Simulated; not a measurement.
The system is HgO.

```
Hg O
1.0
     3.38139    0.00000    0.00000
     0.00000    3.38139    0.00000
     0.00000    0.00000    3.38139
Hg O
1 1
Direct
  0.50000 0.50000 0.50000
  0.00000 0.00000 0.00000
```

The cell was built by a generator and needn't be a form met in nature.

```yaml
Program: an electronic-structure code
Task: relaxation of cell and atoms
Functional: PBEsol
Dispersion: D3(BJ)
Potentials_or_basis: built-in PAW
Cutoff: "420 eV (not typed: the program's choice for these potentials)"
k_mesh: 8 × 8 × 8
Occupations: fermi-dirac, width 0.05 eV
Spin: no spin polarisation
```

At the start: volume 19.33 Å³/atom.

How do energy, volume and symmetry change on relaxing?

It ends after 8 steps and the volume is 12.70 Å³/atom (-34.3 %); space group Pm-3m (No. 221, to 0.05 Å).

Step by step:
```csv
step,energy change (eV),largest force (eV/Å),volume (Å³)
1,0.0000,0.0000,38.66
2,-0.7154,0.0000,33.28
3,-1.2597,0.0000,28.42
4,-1.3996,0.0000,25.29
5,-1.3996,0.0000,25.48
6,-1.3922,0.0000,25.48
7,-1.3927,0.0000,25.39
8,-1.3923,0.0000,25.39
```

Final structure:
```
Hg O
1.0
     2.93932    0.00000    0.00000
     0.00000    2.93932    0.00000
     0.00000    0.00000    2.93932
Hg O
1 1
Cartesian
  1.4697 1.4697 1.4697
  0.0000 0.0000 0.0000
```

Caveat: the volume moved by over 15 %; the plane-wave basis is chosen anew once the cell has moved, so the energies of steps on either side of that aren't comparable; the pressure holds a Pulay correction of +0.5 GPa for the finite cutoff; pairwise dispersion overbinds metals, which lowers pressure and volume; the PAW data sets come from PBE, with cores solved anew for the run's functional, which leaves a small shift of forces and pressure.

Timing: the PBEsol+D3(BJ) cell relaxation behind this (2 atoms in its input) took 5.4 s (wall time) on 2 threads of Arm Neoverse V2, with a peak memory of 0.3 GiB. Launch command: `dft run input.yaml --threads 2 --pin off --max-ram 5632MiB --backend cpu --events-out ev --progress --plain --runs-dir out`. The host was shared, so the time is rough. The program was a development build.
